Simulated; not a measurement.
## Two states of LuCoP

```
Co Lu P
1.0
     4.08343   -0.00051   -0.00112
    -0.00051    4.08091    0.00098
    -0.00183    0.00161    6.64565
Co Lu P
2 2 2
Direct
  0.01698 0.98776 0.99020
  0.52202 0.50135 0.00015
  0.50307 0.99704 0.76793
  0.98416 0.49050 0.26517
  0.51685 0.01847 0.22710
  0.02661 0.52677 0.76052
```

Method: PBE; PAW, plane waves to 420 eV, 5×5×3 (shifted by 0, 0.5, 0 steps) mesh, fermi-dirac occupations (width 0.1 eV), atoms fixed.

State A: no moments (no spin polarisation). State B: Co1 up, Co2 up (collinear spin).

Problem. Compare the two self-consistent states.

Solution. State B is lower by 45.7 meV an atom at zero smearing; in free energy at this smearing B lies -30.9 meV an atom from A.

| state | free energy (meV/atom) | largest moment in a small sphere (μB) | net moment (μB/cell) | gap on mesh (eV) | pressure (GPa) | largest force (eV/Å) |
| --- | --- | --- | --- | --- | --- | --- |
| A | 30.9 | 0.00 | 0.00 | metal | -4.9 | 3.37 |
| B | 0.0 | 0.97 | 1.89 | metal | -4.1 | 3.42 |

Origin: a cell with some sites substituted, so it need not be a known compound. Caveats: the k mesh is coarse if the cell is a metal; atoms or cell far from equilibrium.

Of two timed runs behind this (inputs of 6 atoms), the shorter took 45 s of wall time and the longer 1.8 min, on one thread (processor not recorded). The program was a development build.
